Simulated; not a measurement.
What a trial cell of KAl₃ relaxes into

The calculation used DFT PBE, scalar-relativistic, plane waves, PAW. Cutoff 420 eV, Γ-centred k mesh, Gaussian smearing, no spin polarisation in the final step.

KAl₃ was placed on the BiF3 (D0_3) structure type (Fm-3m, No. 225), with K in place of Bi, Al in place of F, at a guessed volume.

```xyz
4
Lattice="0.0000 3.6010 3.6010 3.6010 0.0000 3.6010 3.6010 3.6010 0.0000" Properties=species:S:1:pos:R:3 pbc="T T T"
K     0.0000    0.0000    0.0000
Al    3.6010    3.6010    3.6010
Al    1.8005    1.8005    1.8005
Al    5.4015    5.4015    5.4015
```

Cell and atoms relax at zero pressure; the relaxation can't lower the symmetry of the start.

Formation energies are uncorrected and refer to the elements' standard structures at the same level.

Describe the relaxed structure.

It keeps Fm-3m (No. 225). The result has the BiF3 (D0_3) structure. Conventional cell: a = 7.078 Å. Around K lie 8 Al at 3.06 Å and 6 Al at 3.54 Å; Al on Wyckoff site b (1 atom of the primitive cell) has 8 Al at 3.06 Å and 6 K at 3.54 Å; around Al on Wyckoff site c (2 atoms of the primitive cell) lie 4 Al at 3.06 Å, 4 K at 3.06 Å and 6 Al at 3.54 Å.

Space group Fm-3m (No. 225). a = 7.078 Å, b = 7.078 Å, c = 7.078 Å, α = 90.00°, β = 90.00°, γ = 90.00°
| atom | site | symmetry | x | y | z |
| --- | --- | --- | --- | --- | --- |
| K | 4a | m-3m | 0.0000 | 0.0000 | 0.0000 |
| Al | 4b | m-3m | 0.5000 | 0.0000 | 0.0000 |
| Al | 8c | -43m | 0.2500 | 0.7500 | 0.7500 |

What are its volume, energy, density and gap?

The volume per atom is 22.16 Å³, the density is 2.25 g/cm³ and the energy over the elements is 0.41 eV/atom. The gap on the 12×12×12 mesh is 0 eV (a metal).

The final run used a 12×12×12 mesh on its 4-atom cell and 0.10 eV smearing. The k mesh leaves about 4 meV/atom of noise in metals. A structure relaxed within its symmetry needn't be a true minimum.

Cost: 2 runs of about 0.34 core-minutes in all, on Arm Neoverse V2 (shared hosts).